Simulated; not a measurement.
Level of theory: DFT PBE, scalar-relativistic, plane waves, PAW. Settings: cutoff 420 eV, Γ-centred meshes spaced at most about 0.3 Å⁻¹, and about 0.25 Å⁻¹ or finer for metals (2π included), Gaussian smearing. No spin polarisation.

These are static total energies at zero pressure.

Task: Order these relaxed structures of Si4Sn by energy, lowest first, with the energy over the lowest of them.
A.

```
CELL_PARAMETERS angstrom
-3.07708 3.07708 3.07708
3.07708 -3.07708 3.07708
3.07708 3.07708 -3.07708
ATOMIC_POSITIONS crystal
Si 0.50000 0.50000 0.50000
Si 0.50000 0.00000 0.00000
Si 0.00000 0.00000 0.50000
Si 0.00000 0.50000 0.00000
Sn 0.00000 0.00000 0.00000
```

B.

```
CELL_PARAMETERS angstrom
0.00000 4.73553 4.73553
4.73553 0.00000 4.73553
4.73553 4.73553 0.00000
ATOMIC_POSITIONS crystal
Si 0.40977 0.40977 0.40977
Si 0.40977 0.40977 0.77070
Si 0.40977 0.77070 0.40977
Si 0.77070 0.40977 0.40977
Si 0.84023 0.84023 0.47930
Si 0.84023 0.84023 0.84023
Si 0.84023 0.47930 0.84023
Si 0.47930 0.84023 0.84023
Sn 0.00000 0.00000 0.00000
Sn 0.25000 0.25000 0.25000
```

C.

```
CELL_PARAMETERS angstrom
1.90364 1.09907 8.30970
-1.90364 1.09907 8.30970
0.00000 -2.19814 8.30970
ATOMIC_POSITIONS crystal
Si 0.74931 0.74931 0.74931
Si 0.45245 0.45245 0.45245
Si 0.54755 0.54755 0.54755
Si 0.25069 0.25069 0.25069
Sn 0.00000 0.00000 0.00000
```

Result: C (0 meV/atom), B (484 meV/atom), A (901 meV/atom). Forms: C R-3m; B Fd-3m; A Im-3m. Counting Si atoms around Sn (those within 1.25 times the shortest such distance or 1.15 times the sum of covalent radii; a plus sign parts nearer from farther groups; the shortest distance is added where it is long for a bond): C has Sn 6+6 from 3.0 Å; B has Sn 4; A has Sn 8. Origin: A and B, invented; C, invented, then shaken at random and relaxed again. Even the lowest of the cells shown lies +0.19 eV/atom against the elements.

Cells relaxed within their symmetry can be saddle points. Some types were kept out of the candidates beforehand, so the set may lack a known form.
